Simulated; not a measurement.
A trial form of TbGa2O3

Theory: DFT PBE, scalar-relativistic, plane waves, PAW, and for the lanthanide a 4f-in-core norm-conserving potential. Cutoff 690 eV, Gaussian smearing, Γ-centred meshes. Cell and atoms relax first on a coarse mesh, the cell is then made exact in the group found at 0.06 to 0.08 Å, and last on a converged mesh; the steps can't lower the symmetry of their start. No spin polarisation.

The cell of TbGa2O3 is invented: species swapped into a database cell of Tb2AlFe3 (R-3m, No. 166), with Ga on the Tb sites, Tb on the Al sites and O on the Fe sites. Its size is a rough estimate.

```cif
data_structure
_symmetry_space_group_name_H-M 'R-3m:H'
_symmetry_Int_Tables_number 166
_cell_length_a 5.0278
_cell_length_b 5.0278
_cell_length_c 12.2322
_cell_angle_alpha 90.000
_cell_angle_beta 90.000
_cell_angle_gamma 120.000
_cell_volume 267.79
loop_
_atom_site_label
_atom_site_type_symbol
_atom_site_symmetry_multiplicity
_atom_site_Wyckoff_symbol
_atom_site_fract_x
_atom_site_fract_y
_atom_site_fract_z
_atom_site_occupancy
Tb1 Tb 3 a 0.00000 0.00000 0.00000 1
Ga1 Ga 6 c 0.33333 0.66667 0.28939 1
O1 O 9 d 0.83333 0.16667 0.16667 1
```

Energies over the elements count from the elements' standard structures at the same level (O₂ as a molecule), with no fitted energy shifts.

Q: Describe the relaxed structure.

A: The symmetry stays R-3m (No. 166). The volume per atom grows by 2.6 %, from 14.9 to 15.3 Å³. The shortest distance goes from 2.50 Å (Tb–O) to 2.25 Å (Ga–O). The ratio c/a of the conventional cell changes by a factor of 0.59. Conventional cell: a = 6.040 Å, c = 8.693 Å. Around Tb lie 6 O at 2.27 Å and 2 Ga at 2.87 Å; Ga has 3 O at 2.25 Å and 1 Tb at 2.87 Å; O has 2 Ga at 2.25 Å and 2 Tb at 2.27 Å.

Space group R-3m:H (No. 166). a = 6.040 Å, b = 6.040 Å, c = 8.693 Å, α = 90.00°, β = 90.00°, γ = 120.00°
```csv
atom,site,symmetry,x,y,z
Tb,3a,-3m,0.0000,0.0000,0.0000
Ga,6c,3m,0.3333,0.6667,0.3366
O,9d,.2/m,0.8333,0.1667,0.1667
```

Q: How does it come out in energy, and is it a metal?

A: The energy over the elements is −1.75 eV/atom and the gap on the 6×6×6 mesh of the 6-atom cell is 0 eV (a metal).

The last run used Gaussian smearing of 0.10 eV. An odd number of valence electrons (the lanthanide is held trivalent, its 4f shell in the core) allows no gap without spin; another valence of the lanthanide, a larger cell or a magnetic state could open one. A structure relaxed within its symmetry needn't be a true minimum. Another cell of the same search, in P4/mmm, lies 49 meV/atom lower, so this cell isn't the stable form at this level.

The lanthanide is trivalent by construction, without f bands, f moments or other valences. The reference runs of the other elements, and any phases without the lanthanide, used 420 eV, which shifts energies against them by under 10 meV/atom. The lanthanide's reference is the lowest of its hcp, dhcp and fcc cells.

Timing: 3 of the runs behind this (PBE cell relaxation; inputs of 6 atoms) took 39 to 58 s of wall time each, on one thread of Intel Xeon 6975P-C (Granite Rapids). Launch command: `dft run input.yaml --threads 1 --pin off --max-ram 2816MiB --backend cpu --events-out ev --progress --plain --runs-dir out`. The hosts were shared, and the program was a development build.
